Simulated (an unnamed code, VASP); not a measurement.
## HgS in VASP and in the unnamed code

The input INCAR:

```
SYSTEM = HgS
PREC = Accurate
ENCUT = 520
EDIFF = 1E-7
ISMEAR = -1
SIGMA = 0.05
LREAL = .FALSE.
LASPH = .TRUE.
NELM = 100
ALGO = Normal
ISIF = 2
LWAVE = .FALSE.
LCHARG = .FALSE.
GGA = PE
NBANDS = 16
```

The input KPOINTS:

```
Automatic mesh
0
G
  8 8 8
  0 0 0
```

File POSCAR:

```
HgS
1.0
    3.8423700000      0.0000000000      0.0000000000
   -1.9211800000      3.3275900000      0.0000000000
    0.0000000000      0.0000000000      3.4917800000
Hg S
1 1
Direct
    0.0000000000      0.0000000000      0.0000000000
    0.3333300000      0.6666700000      0.5000000000
```

The input input.yaml:

```yaml
crystal:
  lattice:
    - [3.84237, 0.0, 0.0]
    - [-1.92118, 3.32759, 0.0]
    - [0.0, 0.0, 3.49178]
  atoms:
    - { symbol: Hg, position: [0.0, 0.0, 0.0] }
    - { symbol: S, position: [0.33333, 0.66667, 0.5] }
hamiltonian:
  xc: pbe
  pseudopotentials: { kind: paw }
kpoints:
  mp_grid: { grid: [8, 8, 8] }
scf:
  occupations: { method: fermi_dirac, width: 0.05 }
output:
  forces: true
  stress: true
  eigenvalues: true
```

The cell was built by a generator and needn't be a form met in nature.

Alike in both runs: task single point; functional PBE; k mesh 8 × 8 × 8; occupations fermi-dirac, width 0.05 eV; no spin polarisation.

|  | VASP | unnamed code |
| --- | --- | --- |
| version | VASP 6.6.1 | unnamed code |
| potentials or method | VASP PAW PBE potentials, release 64 (Hg, S) | unnamed-code PAW |
| plane-wave cutoff (eV) | 520 | 420 |
| valence electrons in the cell | 18 | 26 |

The unnamed code gave:

| Property | Result |
| --- | --- |
| gap on the k mesh at the Fermi level (eV) | none |
| pressure (GPa) | 0.0 |
| largest component of the traceless stress (GPa) | 0.25 |

Problem. What did VASP give for the same quantities?

Solution. gap on the k mesh at the Fermi level (eV): none; pressure (GPa): 0.3; largest component of the traceless stress (GPa): 0.18.

A gap of «none» marks a metal or a gap that the smearing closes. With one functional, cell and mesh, what is left measures potentials, basis and numerics. The two sets of potentials don't hold the same shells in valence.

Spin-orbit coupling is left out, which matters for the levels of Hg.

Run times:

- unnamed code: 1.7 s of wall time on 1 thread of an Intel Xeon at 2.3 GHz, started by `dft run input.yaml --threads 1 --pin off --max-ram 3584MiB --backend cpu --events-out ev --progress --plain --runs-dir out`.

Each time is that of a single run on a shared host, so it is rough. A time includes anything else that the run computed. The unnamed code was a development build.
